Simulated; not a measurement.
**LaTl3 (AuCu3 type): zero-pressure volume and bulk modulus with revPBE + D3(BJ)**

The task here is to estimate one member of a computed series from the others.

Method: DFT revPBE + D3(BJ), scalar-relativistic, plane waves, PAW.

1 further run of the same task is left out (it didn't finish).

### The structure to begin with

The structure is cubic, space group Pm-3m (No. 221). The conventional cell has a = 4.799 Å, b = 4.799 Å, c = 4.799 Å, α = 90.00°, β = 90.00°, γ = 90.00°. Around La (site symmetry m-3m) lie 12 Tl at 3.39 Å. Tl (site symmetry 4/mmm) has 4 La at 3.39 Å and 8 Tl at 3.39 Å as nearest neighbours.

As a file:

```
La Tl
1.0
     4.79900    0.00000    0.00000
     0.00000    4.79900    0.00000
     0.00000    0.00000    4.79900
La Tl
1 3
Direct
  0.00000 0.00000 0.00000
  0.00000 0.50000 0.50000
  0.50000 0.50000 0.00000
  0.50000 0.00000 0.50000
```

An earlier run on this cell at PBE gave 3.42 GPa at 27.631 Å³/atom (6×6×6 mesh), metallic. The cell is compressed at this level.

The first run:

Input file input.yaml:

```yaml
crystal:
  lattice:
    - [4.7989986337, 0.0, 0.0]
    - [0.0, 4.7989986337, 0.0]
    - [0.0, 0.0, 4.7989986337]
  atoms:
    - { symbol: La, position: [0.0, 0.0, 0.0] }
    - { symbol: Tl, position: [0.0, 0.5, 0.5] }
    - { symbol: Tl, position: [0.5, 0.5, 0.0] }
    - { symbol: Tl, position: [0.5, 0.0, 0.5] }
basis:
  ecutwfc: 420
  ecutrho_ratio: 4
kpoints:
  mp_grid: { grid: [6, 6, 6] }
hamiltonian:
  xc: revpbe
  dispersion: d3bj
scf:
  occupations: { method: gaussian, width: 0.05 }
output:
  forces: true
  stress: true
  eigenvalues: true
```

Run with:

```
> dft run input.yaml --threads 4 --pin off --max-ram 6144MiB --backend cpu --events-out ev --progress --plain --runs-dir out
```

Steps of the session up to this table: At the given cell; Stepping to 27.741 Å³/atom; Stepping to 27.933 Å³/atom; Volume × 0.98 of the new zero; Volume × 1.02 of the new zero; Volume × 0.96 of the new zero; Volume × 1.04 of the new zero.

One table of the session follows, with a row left open; its other results are not shown here.

It belongs to the step «Energy and pressure against volume». 

```
volume (Å³/atom)  energy (meV/atom)  pressure (GPa)
          26.815               7.84            2.33
          27.374               1.88            1.10
          27.933               0.00            0.00
          28.491                  ?               ?
          29.050               6.64           -1.83
```

**Question.** Estimate the row for volume (Å³/atom) = 28.491.

Worked estimate for «energy (meV/atom)». A straight line through the neighbours (27.933, 0.00) and (29.050, 6.64) gives 0.00 + (6.64 − 0.00) × (28.491 − 27.933) / (29.050 − 27.933) = 3.32; a parabola fitted to 3 rows on both sides gives 1.58.

**Answer.** energy (meV/atom): 1.73; pressure (GPa): -0.97. In «energy (meV/atom)» the line misses by +1.59 and the parabola by -0.15.

Time and hardware: 8 of the runs behind this (inputs of 4 atoms) took 0.64 to 0.77 s of wall time each (median 0.69 s), on 4 threads of Intel Xeon 6975P-C (Granite Rapids). For example: PBE single point, 0.64 s. The hosts were shared with other jobs. The program was a development build.
